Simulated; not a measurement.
The calculation used DFT PBE, scalar-relativistic, plane waves, PAW. All cells share a 420 eV cutoff and Γ-centred k meshes spaced about 0.3 Å⁻¹ or finer (0.25 for metals, 2π included). No spin polarisation.

Temperature and zero-point effects are left out.

Two forms of Rb₃Sc₂N₃ were relaxed alike.

A.

```cif
data_structure
_symmetry_space_group_name_H-M 'R-3m:H'
_symmetry_Int_Tables_number 166
_cell_length_a 7.0650
_cell_length_b 7.0650
_cell_length_c 14.0757
_cell_angle_alpha 90.000
_cell_angle_beta 90.000
_cell_angle_gamma 120.000
_cell_volume 608.45
loop_
_atom_site_label
_atom_site_type_symbol
_atom_site_symmetry_multiplicity
_atom_site_Wyckoff_symbol
_atom_site_fract_x
_atom_site_fract_y
_atom_site_fract_z
_atom_site_occupancy
Rb1 Rb 9 e 0.16667 0.33333 0.33333 1
Sc1 Sc 6 c 0.33333 0.66667 0.53058 1
N1 N 9 d 0.16667 0.33333 0.83333 1
```

B.

```cif
data_structure
_symmetry_space_group_name_H-M 'R-3m:H'
_symmetry_Int_Tables_number 166
_cell_length_a 6.7974
_cell_length_b 6.7974
_cell_length_c 17.9822
_cell_angle_alpha 90.000
_cell_angle_beta 90.000
_cell_angle_gamma 120.000
_cell_volume 719.55
loop_
_atom_site_label
_atom_site_type_symbol
_atom_site_symmetry_multiplicity
_atom_site_Wyckoff_symbol
_atom_site_fract_x
_atom_site_fract_y
_atom_site_fract_z
_atom_site_occupancy
Rb1 Rb 3 b 0.66667 0.33333 0.83333 1
Rb2 Rb 6 c 0.33333 0.66667 0.75343 1
Sc1 Sc 6 c 0.00000 0.00000 0.69033 1
N1 N 9 e 0.50000 0.00000 0.00000 1
```

Question: Which is lower in energy, and by how much?

Answer: A is lower, by 9 meV/atom. A has space group R-3m (No. 166), 25.4 Å³/atom and no gap on its mesh; B has space group R-3m (No. 166), 30.0 Å³/atom and no gap. Counting N atoms around Rb and Sc (those within 1.25 times the shortest such distance or 1.15 times the sum of covalent radii, 1.27 where that leaves under three; the shortest distance is added where it exceeds 1.18 times the sum of covalent radii; a slash parts the counts of unlike sites), A has Rb 4, Sc 3 and B has Rb 6 from 3.6 Å/6 from 3.7 Å, Sc 3. The denser one is the lower, and pressure would at first widen the difference. In A, Rb is surrounded by 4 N at 3.11 Å, 2 Sc at 3.45 Å, 4 Rb at 3.53 Å and 4 Sc at 4.02 Å; around Sc lie 3 N at 2.08 Å, 3 Rb at 3.45 Å, 1 Sc at 3.83 Å and 6 Rb at 4.02 Å; N is surrounded by 2 Sc at 2.08 Å and 4 Rb at 3.11 Å. In B, Rb on a site of symmetry -3m is surrounded by 2 Sc at 3.42 Å and 6 N at 3.58 Å; around Sc lie 3 N at 2.01 Å, 1 Rb at 3.42 Å, 4 Rb at 4.01–4.09 Å and 3 Sc at 4.02 Å; N has 2 Sc at 2.01 Å, 4 N at 3.40 Å and 6 Rb at 3.58–3.74 Å; 1 more site not described. Both come from trial cells of a structure search, whose lowest cell (P-1, 33.4 Å³/atom) lies 0.35 eV/atom below the lower of the two.

The k mesh leaves some 4 meV/atom of noise in the energy of each metallic cell. Trial moments fell under 0.15 μB along the way in R-3m; another start might hold them. Cells relaxed within their symmetry can be saddle points. Some candidate types were left out of the draw beforehand, so a known form may be missing.

Wall-clock times with 8 atoms in the input, where recorded: PBE single point (4 runs), 30 to 42 s each; PBE cell relaxation (3 runs), 1.8 to 6.3 min each. They ran on one thread of Arm Neoverse N1. Launch command: `dft run input.yaml --threads 1 --pin off --max-ram 2560MiB --backend cpu --events-out ev --progress --plain --runs-dir out`. The times give a sense of scale, and aren't a controlled comparison. The hosts were shared, so the times are rough. The program was a development build.
